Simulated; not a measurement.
## Sr2CoWO6: settings compared

input.yaml:

```yaml
crystal:
  lattice:
    - [0.0, 5.44047054, 0.0]
    - [5.44047054, 0.0, 0.0]
    - [2.72023476, 2.72023476, -4.21663993]
  atoms:
    - { symbol: Sr, position: [0.75, 0.25, 0.5] }
    - { symbol: Sr, position: [0.25, 0.75, 0.5] }
    - { symbol: Co, position: [0.0, 0.0, 0.0] }
    - { symbol: O, position: [0.276, 0.276, 0.448] }
    - { symbol: O, position: [0.724, 0.724, 0.552] }
    - { symbol: W, position: [0.5, 0.5, 0.0] }
    - { symbol: O, position: [0.213, 0.289, 0.0] }
    - { symbol: O, position: [0.289, 0.787, 0.0] }
    - { symbol: O, position: [0.787, 0.711, 0.0] }
    - { symbol: O, position: [0.711, 0.213, 0.0] }
  symmetry: { tolerance: 0.0003 }
kpoints:
  mp_grid: { grid: [4, 4, 4], shift: [0, 0, 0] }
magnetization:
  spin_polarized: false
scf:
  occupations: { method: gaussian, width: 0.1436 }
hamiltonian:
  pseudopotentials: { kind: paw }
  xc: r2scan
total_charge: 2
basis:
  ecutwfc: 500
output:
  forces: true
  stress: true
  eigenvalues: true
```

Run with:

```bash
dft run input.yaml --threads 1 --pin off --max-ram 2560MiB --backend cpu --events-out ev --progress --plain --runs-dir out
```

Origin of the cell: a known structure type with other elements, at an estimated volume, so it need not be a known compound.

Output of this run (shortened):

```
SCF iter   1: F=—  HF=-26083.380268 eV  Δρ=2.38e-1  dr2=5.56e1  dr2_τ=4.12e-1  defer=13
SCF iter   2: F=—  HF=-26101.239090 eV  Δρ=6.34e-1  dr2=4.86e2  dr2_τ=7.32e0  defer=50  recentre
SCF iter   3: F=—  HF=-26080.393603 eV  Δρ=5.17e-2  dr2=2.10e0  dr2_τ=3.82e-1  defer=70
SCF iter   4: F=—  HF=-26080.251860 eV  Δρ=2.76e-2  dr2=5.52e-1  dr2_τ=3.38e-2  defer=70
SCF iter   5: F=—  HF=-26080.385832 eV  Δρ=2.58e-2  dr2=8.13e-1  dr2_τ=1.69e-2  defer=70
[… 7 lines left out …]
SCF iter  13: F=—  HF=-26080.363650 eV  Δρ=3.87e-5  dr2=1.77e-6  dr2_τ=6.67e-8  defer=70
SCF iter  14: F=—  HF=-26080.363651 eV  Δρ=4.07e-5  dr2=1.99e-6  dr2_τ=2.73e-8  defer=70
SCF iter  15: F=—  HF=-26080.363650 eV  Δρ=3.19e-5  dr2=1.15e-6  dr2_τ=3.54e-8  defer=70
SCF iter  16: F=—  HF=-26080.363650 eV  Δρ=1.02e-5  dr2=1.06e-7  dr2_τ=5.09e-9  defer=70
SCF iter  17: F=-26080.363650 eV  HF=-26080.363650 eV  Δρ=6.07e-6  dr2=3.85e-8  dr2_τ=1.19e-9
SCF 1 converged in 17 iterations: F = -26080.363650 eV  dr2 = 3.85e-8
SCF converged after 17 iterations
Free energy (F): -26080.363650 eV
Harris-Foulkes:  -26080.363650 eV  (|F-HF|=3.37e-8)
Internal energy: -26080.267659 eV  (E = F + TS)
E sigma→0 (E₀):  -26080.315655 eV
Entropy (-TS):   -0.095992 eV (-9.599 meV/atom)
Fermi energy:    9.007722 eV
--- Per-component energies (eV) ---
  E_band       = -793.593020
  E_kinetic    = 2399.269580
  E_local      = -7980.922050  (includes V_loc(G=0)·N_el)
  E_nonlocal   = 1125.333907
  E_hartree    = 2968.660933
  E_xc         = -1151.714817
  E_vxc        = -1445.886259  (∫ρ·V_xc dr)
  E_paw        = -16489.745112  (= ΣΔE_a)
  E_vpaw       = -914.219071  (= ΣTr[D̂ρ^β])
  E_aug_tail   = 0.006309  (compensation charges beyond the density's cutoff)
  E_vtau       = 85.514657  (kinetic-family band-sum trace: ∫τ·v_τ [+ j·A + Jᵃ·Aᵃ] dr)
  E_ewald      = -6949.789535
  E_core_change = -1.366874  (= ΣΔE_core)
  E_smearing   = -0.095992  (= −TS)
  E_deformation_potential = 39.519686  (in the stress; not in F)
  Σ components = -26080.363650   (vs F -26080.363650, Δ=0.00e0)
--- Forces (eV/Å), atoms counted from 1 ---
[… 5 lines left out …]
  atom   6  W     -0.000000     0.000000     0.000000
  atom   7  O     -0.972200    -0.436013     0.000000
  atom   8  O      0.436013    -0.972200     0.000000
  atom   9  O      0.972200     0.436013    -0.000000
  atom  10  O     -0.436013     0.972200    -0.000000
  max |Σ_I F_I| component: 4.44e-16 eV/Å
--- Stress (GPa, compression-positive) ---
        2.971581      -0.000006       0.000000
        0.000006       2.971581       0.000000
        0.000000       0.000000       3.361743
  P = ⅓ Tr σ = 3.1016 GPa (31.016 kbar)
```

The same input was run again with these changes:

1. `hamiltonian.hubbard` default → { sites: [{ species: Co, l: d, u_eff: 5.0 }], double_counting: amf }; `hamiltonian.pseudopotentials` { kind: paw } → { kind: nc, accuracy: standard }
2. `basis.ecutwfc` 500 → "500 eV"
3. `scf.occupations.width` 0.1436 → 0.1
4. `hamiltonian.pseudopotentials` { kind: paw } → { kind: nc, accuracy: standard }

```tsv
run	end	SCF iterations	P (GPa)	max force component (eV/Å)	moment (μB)	ΔE(σ→0) (meV/atom)
base	converged	17	–	1.837	–	0
1	converged	14	–	2.054	–	–
2	converged	17	–	1.837	–	0.00
3	converged	16	–	1.834	–	0.54
4	converged	13	–	2.543	–	–
```

Energies are compared only where functional, datasets, charge and starting cell are the same.

Caveats of the base run: charged cell with a uniform background, whose pressure depends on convention; no spin polarisation, so a magnetic state may lie lower; no spin-orbit coupling, though heavy elements are present; the k mesh is coarse if the cell is a metal.

Run 1: the cutoff lies below the datasets' advice; the norm-conserving files were made for PBE, not for this functional.
Run 4: the cutoff lies below the datasets' advice; the norm-conserving files were made for PBE, not for this functional.

Time of the base run: 17 s on 1 thread of Intel(R) Xeon(R) Platinum 8488C (Sapphire Rapids) (shared host), peak memory 0.82 GiB, from the program's own first density.
